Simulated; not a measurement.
**Structure optimisation: iridium, simple cubic**

Theory: DFT, RPBE, plane waves (420 eV) with PAW, scalar-relativistic. The PAW files were generated under PBE, with cores re-solved for the functional.

k-point mesh 13×13×13, Fermi-Dirac smearing 0.1 eV, no spin polarisation. Cell and atoms relax.

Starting structure:

```yaml
crystal:
  lattice:
    - [2.4815209647, 0.0, 0.0]
    - [0.0, 2.4815209647, 0.0]
    - [0.0, 0.0, 2.4815209647]
  atoms:
    - { symbol: Ir, position: [0.0, 0.0, 0.0] }
hamiltonian:
  xc: rpbe
  pseudopotentials:
    kind: paw
    paw:
      Ir: "pseudopotentials/Ir.paw"
basis:
  ecutwfc: 420
  fft_grid_basis: typed
kpoints:
  mp_grid: { grid: [13, 13, 13], shift: [0, 0, 0] }
magnetization:
  spin_polarized: false
scf:
  occupations: { method: fermi_dirac, width: 0.1 }
relax:
  max_steps: 60
  f_tol: 0.01
  cell: {}
```

Problem. What cell does the relaxation end in?

Solution. Pm-3m with a = 2.585 Å; 17.28 Å³ per atom against 15.28 at the start (13.1 %).

Problem. How much energy does the relaxation gain?

Solution. 211.0 meV per atom.

Time and hardware: the RPBE relaxation behind this needed 2.8 s of wall time on 2 threads (processor not recorded). The program was a development build.
